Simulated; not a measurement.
This input for CdI2-type TiSe2 was spoiled on purpose:

```yaml
crystal:
  lattice:
    - [1.87578086, 0.0, 0.0]
    - [-0.93789043, 1.62447388, 0.0]
    - [0.0, 0.0, 3.55133782]
  atoms:
    - { symbol: Ti, position: [0.0, 0.0, 0.0] }
    - { symbol: Se, position: [0.3333333333333, 0.6666666666667, 0.2302291376] }
    - { symbol: Se, position: [0.6666666666667, 0.3333333333333, 0.7697708624] }
basis:
  ecutwfc: 420
  ecutrho_ratio: 4
kpoints:
  mp_grid: { grid: [12, 12, 6] }
hamiltonian:
  xc: pbe
scf:
  occupations: { method: gaussian, width: 0.05 }
  max_iter: 60
output:
  forces: true
  stress: true
```

Launched as:
```sh
dft run input.yaml --threads 4 --pin off --max-ram 7168MiB --backend cpu --events-out ev --progress --plain --runs-dir out
```

What the program printed:

SCF trace (energy estimate counted from the last row):
```tsv
iteration	ΔE (eV)	density residual (eV)
1	-1426.164	5.38e3
2	-605.057	1.78e3
3	-47.062	8.83e1
4	-1.505	9.68e0
5	4.7e-04	3.89e-1
6	-2.8e-03	3.60e-2
7	-1.7e-04	6.75e-3
8	-3.0e-05	3.15e-4
9	2.0e-05	1.11e-5
10	2.0e-06	2.80e-7
11	0.000	5.56e-10
```

```
SCF 1 converged in 11 iterations: F = -13238.715195 eV  dr2 = 5.56e-10
SCF converged after 11 iterations
Free energy (F): -13238.715195 eV
E sigma→0 (E₀):  -13238.714853 eV
Entropy (-TS):   -0.000683 eV (-0.228 meV/atom)
Fermi energy:    73.172090 eV
--- Forces (eV/Å), atoms counted from 1 ---
  atom   1  Ti     0.00000000     0.00000000     0.00000000
  atom   2  Se     0.00000000     0.00000000   171.45958271
  atom   3  Se     0.00000000     0.00000000  -171.45958271
--- Stress (GPa, compression-positive) ---
     5824.423967       0.000000       0.000000
        0.000000    5824.423967       0.000000
        0.000000       0.000000    5143.308857
  P = ⅓ Tr σ = 5597.3856 GPa (55973.856 kbar)
```

Q: What is wrong with it?

A: A lattice far too small. Against the sound input: crystal.lattice: [[1.87578086, -0.0, 0.0], [-0.93789043, 1.62447388, 0.0], [0.0, 0.0, 3.55133782]] (the cap on iterations is only a precaution).

The run converged all the same; its pressure of 5597 GPa shows the fault against the sound run's. Its energy lies 67496 meV/atom from the sound one. Cost: 3.8 s on 4 threads of Intel(R) Xeon(R) Platinum 8259CL CPU @ 2.50GHz (Skylake/Cascade Lake), with other jobs on the host, peak memory 0.37 GiB. The run before the change (PBE, 420 eV, 12×12×6 mesh) gave:

| run | P (GPa) | gap on the mesh (eV) | cell moment (μB) | largest force component (eV/Å) |
| --- | --- | --- | --- | --- |
| sound | 0.0 | metal | – | 0.001 |
| spoiled | 5597.4 | metal | – | 171.460 |

The compound is reported in the structure type of the start.

Of that run: The structure is built of weakly bound layers, and this functional has no dispersion term, so their spacing and all that hangs on it (volume, the soft elastic constants, low modes, dielectric constants) are poorly given.
